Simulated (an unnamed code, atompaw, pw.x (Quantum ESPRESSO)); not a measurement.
# Equation-of-state test of one PAW (atompaw) potential (lanthanum)

```
Element                 : lanthanum (La)
Generator               : atompaw 4.2.0.5
Type                    : PAW
Functional              : PBE
Relativity              : scalar-relativistic
Frozen core             : [Kr] 4d10
Valence charge          : 11
Reference configuration : 4f0 5s2 5p6 5d1 6s2 6p0
Partial waves           : 5s (bound): rc 2.90 bohr; 6s (bound): rc 3.00 bohr; 5p (bound): rc 2.60 bohr; 6p (bound, empty): rc 3.00 bohr; 5d (bound): rc 3.00 bohr; 5d channel at 0.15 Ry: rc 3.00 bohr; 4f (bound, empty): rc 1.90 bohr; 4f channel at 0.05 Ry: rc 1.90 bohr
Local potential         : bessel scheme, radius 3.00 bohr
Core correction         : smooth core density matched at 2.35 bohr
Augmentation charge     : sinc compensation charge, radius 2.55 bohr; PAW radius 3.00 bohr; waves and projectors: custom rrkj vanderbiltortho
```

Atomic tests: cutoffs needed: 12 Ry and 21 Ry (the cutoffs (Ry, on a coarse ladder) from which the occupation-weighted sum of valence levels, in a spherical-Bessel basis at the reference potential, stays within 10 and 1 mRy of its value at 400 Ry) The cutoffs count occupied waves only; the empty 4f level needs 35 Ry at the loose tolerance.; ghost test: no extra level below or beside the all-electron valence levels (s, p, d, f tested) (spherical-Bessel basis up to 400 Ry, 20 bohr box); lowest eigenvalue of the overlap operator: 0.09 (p channel).

Crystal test: sc La in pw.x 7.5, no spin, 10³ k-points, Fermi–Dirac smearing 0.01 Ry, cutoffs 40/400 Ry. The reference is all-electron LAPW (unnamed code) with the same functional, mesh and smearing; V0 and B0 come from Birch–Murnaghan fits to the pressures at five volumes. Errors are pseudo minus all-electron; Δ is the rms difference of the E(V) curves that follow from these fits, minima aligned, over ±6 % about the mean V0. Mesh and smearing are coarse, so the numbers serve the comparison and aren't converged zero-temperature values; the lattice is a test structure that the element need not adopt.

All-electron: a0 = 3.331 Å (V0 = 36.94 Å³/atom), B0 = 22.3 GPa.

How far does the potential miss the all-electron equation of state?

mean pressure error (GPa): +0.25; a0 (Å): 3.342; a0 error (%): +0.35; B0 error (%): +2.1; Δ (meV/atom): 2.0.

| V (Å³/atom) | P all-electron (GPa) | P pseudo (GPa) |
| --- | --- | --- |
| 35.159 | 1.20 | 1.53 |
| 36.084 | 0.55 | 0.83 |
| 37.009 | -0.04 | 0.20 |
| 37.934 | -0.56 | -0.35 |
| 38.859 | -1.03 | -0.84 |

At the middle volume, how do free energy and pressure move when the wave cutoff is lowered (ecutrho held at 400 Ry)?

```
cutoff (Ry)  shift of F (meV/atom)  shift of P (GPa)
         18                 +155.7             +0.45
         24                  +59.5             -0.48
         32                   +4.1             -0.16
```

The run at the middle volume (56 k-points, 12 iterations) took about 26 s on one core of a shared host (Intel(R) Xeon(R) 6975P-C, 192 threads, 756 GiB, load 44).
